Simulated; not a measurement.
Zone-centre phonons of HgTe2: input and output

The calculation used DFT PBE, scalar-relativistic, plane waves, PAW.

Launched with:
```bash
dft run input.yaml --threads 2 --pin off --max-ram 6144MiB --backend cpu --events-out ev --progress --plain --runs-dir out
```

Input (bare energies are in eV):
```yaml
crystal:
  lattice:
    - [3.1810708494, -3.2279935724, -0.3982746545]
    - [3.1810708494, 3.2279935724, -0.3982746545]
    - [-2.2920769148, 0.0, 5.6808118973]
  atoms:
    - { symbol: Hg, position: [0.0, 0.0, 0.0] }
    - { symbol: Te, position: [0.4855017978, 0.4855017978, 0.2486290504] }
    - { symbol: Te, position: [0.5144982022, 0.5144982022, 0.7513709496] }
basis:
  ecutwfc: 420
kpoints:
  mp_grid: { grid: [10, 10, 8] }
hamiltonian:
  xc: pbe
scf:
  occupations: { method: fermi_dirac, width: 0.15 }
output:
  eigenvalues: true
phonons:
  method: dfpt
  eigenvectors: true
```

Results section of the output:
```
--- Phonons (Γ-DFPT): 6 representative perturbations + reference, on 227 of 800 k-points (Σ response iterations 18) ---
  k mesh reduced under 2 symmetry operations, with k and −k counted as one. Each operation leaves every solved displacement unchanged or reverses it
  ASR residual: 6.577e-4 → 0.000e0 eV/Å²; symmetrization residual: 3.017e-5 eV/Å²
  ASR residual per site (eV/Å²): 6.58e-4 3.16e-4 3.16e-4
  Γ frequencies (cm⁻¹): -40.05 -20.56 0.00 0.00 0.00 49.97 82.74 126.86 168.53
  non-analytic LO–TO correction: not included (Born effective charges unavailable; polar crystals: no LO–TO splitting at Γ)
```

It took 4.4 min on 2 threads of Arm Neoverse V2, on a shared host, peak memory 2.4 GiB.

Its imaginary modes show that this cell, built by swapping an element in a database structure, isn't a minimum of the energy. In a metal, frequencies and elastic constants depend on the k mesh and the smearing, soft modes and shear constants most. Spin–orbit coupling is left out, which can shift energies with elements as heavy as these.

Negative frequencies stand for imaginary ones: the cell is unstable against these modes.